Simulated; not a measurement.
# Energy ranking of TeW structures

Computed with DFT PBE, scalar-relativistic, plane waves, PAW. Settings: cutoff 420 eV, Γ-centred meshes spaced at most about 0.3 Å⁻¹, and about 0.25 Å⁻¹ or finer for metals (2π included), Gaussian smearing. Spin is collinear in cells that carry moments; the others ran without spin or lost their moments.

Energies over the elements count from the elements' standard structures at the same level, with no fitted energy shifts.

All energies are static (0 K, no zero-point motion). Larger cells and other orderings weren't all tried, so the list isn't exhaustive. For metals, differences of a few meV/atom aren't resolved. Weakly bound directions are ill-defined at this level, which has no dispersion term (P6_3/m, P4/nmm, R-3m), and this can change margins and order among such cells. These runs have no spin–orbit coupling, which can matter for Te and W. The reference form of Te is held partly by dispersion forces, which this level lacks. Another magnetic order may lie lower.

Invented guesses were relaxed alike, and ends that match in structure, energy and magnetic state were merged. ΔE counts from the first row. Coordination counts Te atoms around W (those within 1.25 times the shortest such distance or 1.15 times the sum of covalent radii, 1.27 where that leaves under three). The ends were matched against large subsets of the Crystallography Open Database and the Materials Project, so a missing match doesn't prove that a structure is unreported.

```
 #                         reached from                 type and space group  atoms  Å³/atom  coordination  ΔE (meV/atom)  gap on mesh (eV)           moments  in databases
 1  a cell proposed by chemical analogy                     P6_3/m (No. 176)     12     30.1           W 4              0              0.00              none      no match
 2  a cell proposed by chemical analogy                     P4/nmm (No. 129)      4     28.6           W 4            312              0.00              none      no match
 3  a cell proposed by chemical analogy                       R-3m (No. 166)      4     24.7           W 3            426              0.00              none      no match
 4               a known structure type  nickel arsenide, P6_3/mmc (No. 194)      4     21.9           W 6            703              0.00              none             -
 5               wurtzite type (P6_3mc)                     P6_3mc (No. 186)      4     21.5           W 4            784              0.00              none      no match
 6        caesium chloride type (Pm-3m)    caesium chloride, Pm-3m (No. 221)      2     18.6           W 8            830              0.00              none             -
 7               a known structure type         zinc blende, F-43m (No. 216)      2     28.7           W 4           1492              0.00  parallel, 0.9 μB             -
 8               a known structure type           rock salt, Fm-3m (No. 225)      2     22.7           W 6           1495              0.00  parallel, 1.7 μB             -
 9             zinc blende type (F-43m)         zinc blende, F-43m (No. 216)      2     28.4           W 4           1549              0.00              none      no match
10               rock salt type (Fm-3m)           rock salt, Fm-3m (No. 225)      2     21.9           W 6           1563              0.00              none      no match
```

The lowest: Space group P6_3/m (No. 176), hexagonal, a = 9.557 Å, c = 4.562 Å. Te is surrounded by 4 W at 2.86–2.87 Å; W has 6 W at 2.69–2.76 Å and 4 Te at 2.86–2.87 Å. Its energy over the elements is −0.04 eV/atom. It lies below the elements, which doesn't yet make it stable against other compounds or structures. An observed structure of this formula, if there is one, may be missing.

```
Te W
1.0
     9.55730    0.00000    0.00000
    -4.77865    8.27686    0.00000
     0.00000    0.00000    4.56237
Te W
6 6
Direct
  0.72786 0.61164 0.25000
  0.11622 0.72786 0.75000
  0.88378 0.27214 0.25000
  0.38836 0.11622 0.25000
  0.27214 0.38836 0.75000
  0.61164 0.88378 0.75000
  0.05438 0.87173 0.25000
  0.81736 0.94562 0.25000
  0.12827 0.18265 0.25000
  0.87173 0.81736 0.75000
  0.18265 0.05438 0.75000
  0.94562 0.12827 0.75000
```

The second: Space group P4/nmm (No. 129), tetragonal, a = 3.903 Å, c = 7.503 Å. Around Te lie 4 W at 2.77 Å; W has 4 W at 2.76 Å and 4 Te at 2.77 Å. Counting Te atoms around W, the first and the second both have W 4. Cells relaxed within their symmetry can be saddle points.

```
Te W
1.0
     3.90263    0.00000    0.00000
     0.00000    3.90263    0.00000
     0.00000    0.00000    7.50339
Te W
2 2
Direct
  0.50000 0.00000 0.73830
  0.00000 0.50000 0.26170
  0.50000 0.50000 0.00000
  0.00000 0.00000 0.00000
```

Some types were kept out of the candidates beforehand, so the set may lack a known form.
